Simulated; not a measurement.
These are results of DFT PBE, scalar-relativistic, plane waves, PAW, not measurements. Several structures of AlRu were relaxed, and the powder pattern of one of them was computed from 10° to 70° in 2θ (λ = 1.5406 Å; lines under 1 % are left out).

Cu Kα1 powder pattern (kinematic, no thermal factors).
```json
{"2θ (°)": "25.28", "relative intensity": "45"}
{"2θ (°)": "41.87", "relative intensity": "100"}
{"2θ (°)": "49.54", "relative intensity": "21"}
{"2θ (°)": "60.70", "relative intensity": "16"}
{"2θ (°)": "66.82", "relative intensity": "8"}
```

Problem. Which structure gives it?
A.

Space group Fm-3m (No. 225). a = 4.982 Å, b = 4.982 Å, c = 4.982 Å, α = 90.00°, β = 90.00°, γ = 90.00°
```
atom  site  symmetry       x       y       z
  Al    4b      m-3m  0.5000  0.0000  0.0000
  Ru    4a      m-3m  0.0000  0.0000  0.0000
```

B.

Space group Fd-3m:1 (No. 227). a = 6.098 Å, b = 6.098 Å, c = 6.098 Å, α = 90.00°, β = 90.00°, γ = 90.00°
```
atom  site  symmetry       x       y       z
  Al    8b      -43m  0.0000  0.0000  0.5000
  Ru    8a      -43m  0.2500  0.2500  0.2500
```

C.

Space group P-6m2 (No. 187). a = 2.896 Å, b = 2.896 Å, c = 3.889 Å, α = 90.00°, β = 90.00°, γ = 120.00°
```
atom  site  symmetry       x       y       z
  Al    1a      -6m2  0.0000  0.0000  0.0000
  Ru    1f      -6m2  0.6667  0.3333  0.5000
```

D.

Space group P6_3/mmc (No. 194). a = 2.877 Å, b = 2.877 Å, c = 7.910 Å, α = 90.00°, β = 90.00°, γ = 120.00°
```csv
atom,site,symmetry,x,y,z
Al,2a,-3m.,0.0000,0.0000,0.0000
Ru,2c,-6m2,0.3333,0.6667,0.2500
```

Solution. B. Its strongest line, at 2θ = 41.87°, has d = λ/(2 sin θ) = 2.156 Å and is the (2 2 0) reflection of the conventional Fd-3m cell with a = 6.098 Å. The others have their strongest lines at 36.0° (A); 42.9° (C); 37.8° (D).

The cells needn't be stable.
